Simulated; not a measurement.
Computed with DFT PBE, scalar-relativistic, plane waves, PAW. All cells share a 420 eV cutoff and Γ-centred k meshes spaced at most about 0.3 Å⁻¹ (about 0.25 or finer for metals, 2π included). No spin polarisation.

Temperature and zero-point effects are left out.

Question: Order these relaxed structures of LaLu2N3 by energy, lowest first, with the energy over the lowest of them.
A.

```cif
data_structure
_symmetry_space_group_name_H-M 'P6/mmm'
_symmetry_Int_Tables_number 191
_cell_length_a 5.9339
_cell_length_b 5.9339
_cell_length_c 3.0918
_cell_angle_alpha 90.000
_cell_angle_beta 90.000
_cell_angle_gamma 120.000
_cell_volume 94.28
loop_
_atom_site_label
_atom_site_type_symbol
_atom_site_symmetry_multiplicity
_atom_site_Wyckoff_symbol
_atom_site_fract_x
_atom_site_fract_y
_atom_site_fract_z
_atom_site_occupancy
La1 La 1 b 0.00000 0.00000 0.50000 1
Lu1 Lu 2 d 0.33333 0.66667 0.50000 1
N1 N 3 f 0.50000 0.00000 0.00000 1
```

B.

```cif
data_structure
_symmetry_space_group_name_H-M 'C2/c'
_symmetry_Int_Tables_number 15
_cell_length_a 6.1024
_cell_length_b 10.5348
_cell_length_c 6.0327
_cell_angle_alpha 90.000
_cell_angle_beta 109.172
_cell_angle_gamma 90.000
_cell_volume 366.31
loop_
_atom_site_label
_atom_site_type_symbol
_atom_site_symmetry_multiplicity
_atom_site_Wyckoff_symbol
_atom_site_fract_x
_atom_site_fract_y
_atom_site_fract_z
_atom_site_occupancy
La1 La 4 e 0.50000 0.41814 0.25000 1
Lu1 Lu 4 e 0.50000 0.08517 0.25000 1
Lu2 Lu 4 e 0.50000 0.75587 0.25000 1
N1 N 8 f 0.72704 0.90973 0.49844 1
N2 N 4 c 0.25000 0.75000 0.50000 1
```

Answer: B (0 meV/atom), A (739 meV/atom). Forms: B C2/c; A P6/mmm. Counting N atoms around La and Lu (those within 1.25 times the shortest such distance or 1.15 times the sum of covalent radii, 1.27 where that leaves under three; the shortest distance is added where it exceeds 1.18 times the sum of covalent radii): B has La 6, Lu 6; A has La 12 from 3.3 Å, Lu 6. Both come from invented guesses. The lowest form computed isn't among them: it has La and Lu ordered on rock salt sites, space group P-3m1 (No. 164), 15.1 Å³/atom and lies 24 meV/atom below the best shown.

Cells relaxed within their symmetry can be saddle points. Some types were kept out of the candidates beforehand, so the set may lack a known form.
